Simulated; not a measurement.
**P started on a F site in rocksalt LiF, 64 atoms, charge +1**

All numbers come from an electronic-structure code (PAW, plane waves, no spin–orbit coupling) at the single k point (¼, ¼, ¼) without its symmetry partners. The atoms were relaxed with PBEsol in a fixed cell; other functionals are single points on those atoms unless said otherwise. The valence top and gap of the host come from its small cell on a dense mesh, with the band extrema sought between the mesh points, lined up by the mean potential, PBEsol gap 9.05 eV, HSE06 gap 11.54 eV. The charge correction uses an assumed dielectric constant of 9.0.

Cell: a = 8.015 Å, b = 8.015 Å, c = 8.015 Å, α = 90.00°, β = 90.00°, γ = 90.00°.

Nearest atoms after relaxation, from the placed atom (for vacancies from the middle of the vacant sites): Li at 2.29 Å, Li at 2.29 Å, Li at 2.29 Å, Li at 2.29 Å, Li at 2.29 Å, Li at 2.30 Å, F at 2.84 Å, F at 2.84 Å.

Chemical potentials μ are those of reference phases of the elements at zero temperature by the same functional (the usual solids, diamond for C, grey Sn, and the molecules H2, N2, O2, F2, Cl2, Br2 and S8).

```csv
functional,E(defect) − E(host) − Σ nμ + q·E_VBM (eV),monopole (eV),alignment (eV),formation energy at E_F = VBM (eV),moment (μB),"wall time, shared host"
PBEsol,6.49,0.28,0.05,6.82,3.0,38 s on 7 threads of Neoverse-V2 (relaxation)
```

Problem. Estimate the formation energy and moment that HSE06 gives on these atoms.

Solution. 5.57 eV at E_F = VBM (5.21 eV before the monopole term 0.28 eV and the alignment 0.08 eV), moment 3.0 μB.

Problem. How does the monopole term follow by hand for this cubic cell?

Solution. q²·α·e²/(4πε₀)/(2εL) with the Madelung constant α = 2.837 and e²/4πε₀ = 14.40 eV·Å: 1 × 2.837 × 14.40 / (2 × 9.0 × 8.015) = 0.28 eV.

HSE06 one-electron levels near the gap (the ten most localised at most), from the host's valence top, not corrected for the charge's images:

```tsv
level (eV)	spin	filling	atoms sharing it	element of the atom with most weight
-0.14	up	1.00	18.5	F
-0.07	up	1.00	19.4	spread
-0.07	up	1.00	19.5	spread
-0.05	up	1.00	14.8	F
2.72	up	1.00	2.9	P
2.75	up	1.00	3.0	P
2.75	up	1.00	3.0	P
6.43	down	0.00	2.7	P
6.44	down	0.00	2.7	P
6.44	down	0.00	2.7	P
```

PBEsol tends to spread a hole over several anions where a hybrid would trap it on one, and single points on PBEsol atoms lack that distortion.

All elements are taken at their own reference at once; growth conditions shift these energies, within the limits that competing phases set.

One k point and a cell of this size can leave errors of several tenths of an eV in such numbers.
